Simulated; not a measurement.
Input

```yaml
crystal:
  lattice:
    - [2.9447195082, 0.0, 0.0]
    - [-1.4723597541, 2.5502019011, 0.0]
    - [0.0, 0.0, 5.2711912999]
  atoms:
    - { symbol: Ta, position: [0.3333333333, 0.6666666667, 0.25] }
    - { symbol: Ta, position: [0.6666666667, 0.3333333333, 0.75] }
hamiltonian:
  xc: lda
  pseudopotentials:
    kind: paw
    paw:
      Ta: "pseudopotentials/Ta.paw"
basis:
  ecutwfc: 420
  fft_grid_basis: typed
kpoints:
  mp_grid: { grid: [14, 14, 7], shift: [0, 0, 0] }
magnetization:
  spin_polarized: false
scf:
  occupations: { method: fermi_dirac, width: 0.1 }
  lower_state_search: "off"
output:
  stress: true
  write_density: true
  write_potential: true
  elf: true
  volumetric_format: npy
```

Terminal output

```
Warning: the record states the generating functional pbe (its physics header spells it `PBE`), which answers neither for hamiltonian.xc's functional nor for the lda family's — results may be inconsistent (PPs are generated against a specific XC)
Engine: dft, aarch64-unknown-linux-gnu
Pseudopotentials: kind: paw
Pseudopotential: Ta, paw, valence charge 13, recommended cutoff 420 eV (normal) 
Functional definition: SPW92
  exchange = slater_x
  correlation = pw_c
Crystal: 2 atoms, lattice volume = 39.585 Å³
Basis set: ecut = 420 eV, 761 PW (Γ)
Bands: 17, of which v1, the nominal top of the filled ones, is band 13 counted from 1 (12 counted from 0)
Symmetry: 24 space group operations
Space group: P63/mmc (ITA 194), of the structure as read, at distance tolerance 3.4e-5 Å
k-points: 96 of 1372
Non-local potential: Ta, projectors of the file, l = 0: 3, l = 1: 2, l = 2: 2, l = 3: 1
PAW form: soft (Blöchl's): semilocal exchange-correlation on the pseudo side does not see the compensation charge
PAW frozen core: Ta, regenerated for the run's functional, and the local potential with it (the file was generated under x = pbe(κ = 0.804, μ = 0.2195149727645171), c = pbe(β = 0.06672455060314922))
PAW one-centre angular grid: Ta, 590 points (default); XC on 64 Gauss nodes
Initial density: superposition of atomic densities (neutral atoms: chi_scale 0, normalization atom), corrected by the library's trained network
Initial wavefunctions: pseudopotential atomic-orbital guess
Functional: x = slater, c = lda
SCF iter   1: F=—  HF=-19364.383075 eV  |F-HF|=—  |Δ(HF+E_count)|=         —  Δρ=7.76e-3  dr2=2.14e-2  ethr=1.77e-3  ⟨swp⟩=5.1  Hψ=7370  notcnv=0
SCF iter   2: F=—  HF=-19364.378986 eV  |F-HF|=—  |Δ(HF+E_count)|=   4.09e-3  Δρ=4.86e-3  dr2=9.12e-3  ethr=8.25e-5  ⟨swp⟩=1.1  Hψ=2426  notcnv=0
SCF iter   3: F=—  HF=-19364.376121 eV  |F-HF|=—  |Δ(HF+E_count)|=   2.86e-3  Δρ=5.42e-4  dr2=6.64e-5  ethr=3.51e-5  ⟨swp⟩=2.0  Hψ=2071  notcnv=0
SCF iter   4: F=—  HF=-19364.376104 eV  |F-HF|=—  |Δ(HF+E_count)|=   1.78e-5  Δρ=1.23e-4  dr2=3.63e-6  ethr=2.56e-7  ⟨swp⟩=2.7  Hψ=3018  notcnv=0
SCF iter   5: F=—  HF=-19364.376103 eV  |F-HF|=—  |Δ(HF+E_count)|=   5.81e-7  Δρ=3.55e-5  dr2=2.69e-7  ethr=1.40e-8  ⟨swp⟩=2.3  Hψ=2182  notcnv=0
SCF iter   6: F=-19364.376103 eV  HF=-19364.376103 eV  |F-HF|=1.15e-9  |Δ(HF+E_count)|=   5.62e-8  Δρ=4.32e-6  dr2=3.55e-9  ethr=3.85e-10  ⟨swp⟩=8.7  Hψ=10442  notcnv=0
SCF 1 converged in 6 iterations: F = -19364.376103 eV  dr2 = 3.55e-9
SCF converged after 6 iterations
Free energy (F): -19364.376103 eV
Harris-Foulkes:  -19364.376103 eV  (|F-HF|=1.15e-9)
Internal energy: -19364.284550 eV  (E = F + TS)
E sigma→0 (E₀):  -19364.330326 eV
Entropy (-TS):   -0.091553 eV (-45.777 meV/atom)
Fermi energy:    16.765293 eV
--- Per-component energies (eV) ---
  E_band       = -265.851024
  E_kinetic    = 726.785747
  E_local      = -1223.987440  (includes V_loc(G=0)·N_el)
  E_nonlocal   = 39.564957
  E_hartree    = 415.601460
  E_xc         = -431.086304
  E_vxc        = -404.850370  (∫ρ·V_xc dr)
  E_paw        = -16296.654200  (= ΣΔE_a)
  E_vpaw       = -234.567021  (= ΣTr[D̂ρ^β])
  E_aug_tail   = 0.000271  (compensation charges beyond the density's cutoff)
  E_ewald      = -2595.026846
  E_core_change = 0.517806  (= ΣΔE_core)
  E_smearing   = -0.091553  (= −TS)
  E_closure    = 0.000000  (closes the sum)
  Σ components = -19364.376103   (vs F -19364.376103, Δ=0.00e0)
--- Stress (GPa, compression-positive) ---
      -19.368852       0.000000      -0.000000
       -0.000000     -19.368852       0.000000
       -0.000000       0.000000     -18.090222
  P = ⅓ Tr σ = -18.9426 GPa (-189.426 kbar)
--- Band table (eV; the first three rows and the last of 96) ---
  k-point 0: bands = ["-50.8848", "-50.8395", "-17.7281", "-17.0542", "-16.9286", "-16.9286", "-16.8610", "-16.8610", "8.8876", "12.0688", "16.2250", "16.6418", "17.3613", "17.3613", "17.8664", "17.8664", "19.5727"]
  k-point 1: bands = ["-50.8826", "-50.8418", "-17.6962", "-17.0893", "-16.9252", "-16.9252", "-16.8643", "-16.8643", "9.0524", "11.9689", "16.1440", "16.3793", "17.3406", "17.3406", "17.8019", "17.8019", "19.7278"]
  k-point 2: bands = ["-50.8763", "-50.8481", "-17.6062", "-17.1864", "-16.9159", "-16.9159", "-16.8737", "-16.8737", "9.5221", "11.6192", "15.9133", "15.9429", "17.3194", "17.3194", "17.6461", "17.6461", "20.1256"]
  k-point 95: bands = ["-50.7850", "-50.7842", "-17.6281", "-17.6167", "-17.4823", "-17.4525", "-17.1700", "-17.1596", "14.2434", "14.4340", "15.1354", "15.1881", "16.1285", "16.2193", "18.0562", "18.5168", "21.4760"]
```

Timing: the run behind this (2 atoms in its input) took 1.8 s of wall time on 2 threads of Arm Neoverse V2. The host was shared, and the program was a development build.
